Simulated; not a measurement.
**SrFBr: the band gap up the ladder of functionals**

The task here is to estimate one member of a computed series from the others.

Program: an electronic-structure code. PAW datasets, plane waves. The calculation is spin-unpolarised, and the structure need not be a phase that has been made.

### The system as given

The cell was relaxed beforehand with r2SCAN.

The sheet's in-plane cell has a = 4.110 Å, b = 4.110 Å (γ = 120.0°), and its outermost atoms lie 2.65 Å apart along the normal. Sr has 3 F at 2.52 Å and 3 Br at 2.98 Å; F has 3 Sr at 2.52 Å; Br has 3 Sr at 2.98 Å.

Structure file:

```xyz
3
Lattice="4.1104 0.0000 0.0000 -2.0552 3.5597 0.0000 0.0000 0.0000 30.2411" Properties=species:S:1:pos:R:3 pbc="T T F"
Sr    0.0000    0.0000    9.3242
F     0.0000    2.3731   10.1622
Br    2.0552    1.1866    7.5136
```
Two periodic directions, a and b.

Set-up of the first run:

Contents of input.yaml:

```yaml
crystal:
  lattice:
    - [4.1104012202, 0.0, 0.0]
    - [-2.0552006101, 3.5597118764, 0.0]
    - [0.0, 0.0, 30.241106392]
  atoms:
    - { symbol: Sr, position: [0.0, 0.0, 0.3083280538] }
    - { symbol: F, position: [0.3333333333, 0.6666666667, 0.3360386141] }
    - { symbol: Br, position: [0.6666666667, 0.3333333333, 0.2484578091] }
  periodic: [true, true, false]
kpoints:
  mp_grid: { grid: [12, 12, 1] }
  band_path:
    path:
      - [0, 0, 0]
      - [0.5, 0, 0]
      - [0.3333333333333, 0.3333333333333, 0]
      - [0, 0, 0]
    npoints: 10
hamiltonian:
  xc: pbe
scf:
  occupations: { method: fermi_dirac, width: 0.02 }
  n_extra_bands: 4
output:
  forces: true
  stress: true
  eigenvalues: true
```

Started as:

```bash
$ dft run input.yaml --threads 4 --pin off --max-ram 5529MiB --backend cpu --events-out ev --progress --plain --runs-dir out
```

Among the steps run: PBE band path; Single point with r2SCAN; Single point with HSE06; PBE+SOC at the same geometry; PBE0 at the same geometry; LDA; Single point with HSE06+SOC; Single point with r2SCANh; LC-ωPBE at the same geometry.

One of the session's tables, all rows but one given; the rest of the session is left out.

```
    level  gap (eV)
      PBE         ?
   r2SCAN      4.47
    HSE06      4.83
  PBE+SOC      3.68
     PBE0      5.50
      LDA      3.86
HSE06+SOC      4.66
  r2SCANh      5.04
  LC-ωPBE      8.74
```

Q: Estimate the row for PBE from the others.

The run gave: gap (eV): 3.84. In the column «gap (eV)» it lies between PBE+SOC (3.68) and LDA (3.86).

Meshes: PBE 12×12×1, r2SCAN 12×12×1, HSE06 6×6×1, PBE+SOC 12×12×1, PBE0 6×6×1, LDA 12×12×1, HSE06+SOC 6×6×1, r2SCANh 6×6×1, LC-ωPBE 6×6×1.

What this shows: PBE+SOC gives the least gap, 3.68 eV, and LC-ωPBE the largest, 8.74 eV. PBE reaches 80 % of the HSE06 value, and r2SCAN 93 %. PBE0 lies 0.67 eV above HSE06, which differs from it by screening the long-range exchange.

Caveats from the session: Warnings in the runs' records: stress scf threshold loose, stress exchange threshold loose, xc potential rough in thin density.

Run times: 9 timed runs behind this (inputs of 3 atoms) took 5.8 s to 11 min of wall time each (median 2.2 min), on 4 threads of Intel Xeon Platinum 8375C (Ice Lake). Among them: LDA single point, 5.8 s; PBE band structure, 7.8 s; r2SCAN single point, 14 s; PBE0 single point, 2.6 min; r2SCANh single point, 2.8 min; LC-wPBE single point, 4.6 min. The times give a sense of scale, and aren't a controlled comparison. The hosts were shared, and the program was a development build.
